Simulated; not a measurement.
## Reading a calculation: LuP (zincblende structure)

Level of theory: DFT, PBE, scalar-relativistic, no spin polarisation; plane waves to 420 eV with PAW datasets, 10×10×10 k-mesh, Gaussian smearing of 0.05 eV. The datasets are the program's generated set soft_2.

This is a trial structure: such lanthanide and actinide compounds mostly take the rock-salt structure.

The relaxed structure (symmetry read at 0.01 Å). The structure is cubic, space group F-43m (No. 216). The conventional cell has a = 6.161 Å, b = 6.161 Å, c = 6.161 Å, α = 90.00°, β = 90.00°, γ = 90.00°. Lu (site symmetry -43m) has 4 P at 2.67 Å as nearest neighbours. P (site symmetry -43m) has 4 Lu at 2.67 Å as nearest neighbours. (Shells end 15 % past the nearest neighbour.)

Results at this level of theory:

* Volume: 29.23 Å³/atom
* Band gap: 1.69 eV
* Smallest direct gap: 1.69 eV
* Bader charges: Lu 1.74; P -1.74 e
* f electrons (orthogonalised atomic orbitals): Lu 13.99
* Formation energy from the elements (0 K, uncorrected): -1.05 eV/atom
* Bulk modulus (Birch–Murnaghan): 59 GPa
* Pressure derivative B0′: 3.7
* Shear modulus (Hill): 10.2 GPa
* Young's modulus: 29 GPa
* Poisson's ratio: 0.42
* Elastically stable: yes

Formal charges Lu³⁺, P³⁻ balance and leave closed shells on every ion, so a band insulator is expected, and the gap is 1.69 eV.

What kind of gap is it?

It is direct, 1.69 eV. Within 0.6 eV of the edges the projected states are 72 % P 3p at the top of the valence band and 91 % Lu 5d at the bottom of the conduction band. The valence edge mixes anion p with metal states, so the bond is partly covalent and the gap isn't a plain transfer from P to Lu.

Bader charges against formal ones: Lu +1.74 (+3), P −1.74 (−3). The cations give up 58 % of the formal charge; Bader charges stay under formal ones because the anions' density reaches into the cations' basins, the more so the higher the formal charge and the softer the anion.

How stiff is it, in energy terms?

B0·V0 = 59.0 GPa × 29.23 Å³ = 10.75 eV/atom sets the scale: near the minimum ΔE ≈ ½ B0 V0 x², with x = V/V0 − 1, and a pressure of 0.6 GPa squeezes the volume by about 1 %. At the ends of the curve: x = −5.5 % predicts 16.2 meV/atom and the run gives 17.7; x = +10.0 % predicts 53.9 meV/atom and the run gives 46.3. Compression costs more and expansion less than the parabola says, since the crystal stiffens as it shrinks; B0′ measures that.

Which Debye temperature follows from the elastic moduli?

K = 59 GPa and G = 10.2 GPa (Hill). With a density of 5.850 g/cm³ (mean mass 103.0 u, 29.23 Å³/atom), K = 59.0 and G = 10.17 GPa from the unrounded constants, v_l = √((K + 4G/3)/ρ) = 3520 m/s and v_t = √(G/ρ) = 1320 m/s. The mean [(1/v_l³ + 2/v_t³)/3]^(−1/3) is 1500 m/s, and θ_D = (ħ/k_B)(6π²/V)^(1/3) v_m ≈ 145 K, with V the volume an atom.

Kohn–Sham gaps of semilocal functionals lie under measured ones, often by a third or more. These numbers lack spin–orbit coupling.

Wall times with 2 atoms in the input, where recorded: PBE single point (8 runs), 3.2 to 25 s each; PBE elastic-constant run, 97 s. They ran on 2 threads of Arm Neoverse V1. Launch command: `dft run input.yaml --threads 2 --pin off --max-ram 2662MiB --backend cpu --events-out ev --progress --plain --runs-dir out`. The times give a sense of scale, and aren't a controlled comparison. The hosts were shared, so the times are rough. The program was a development build.
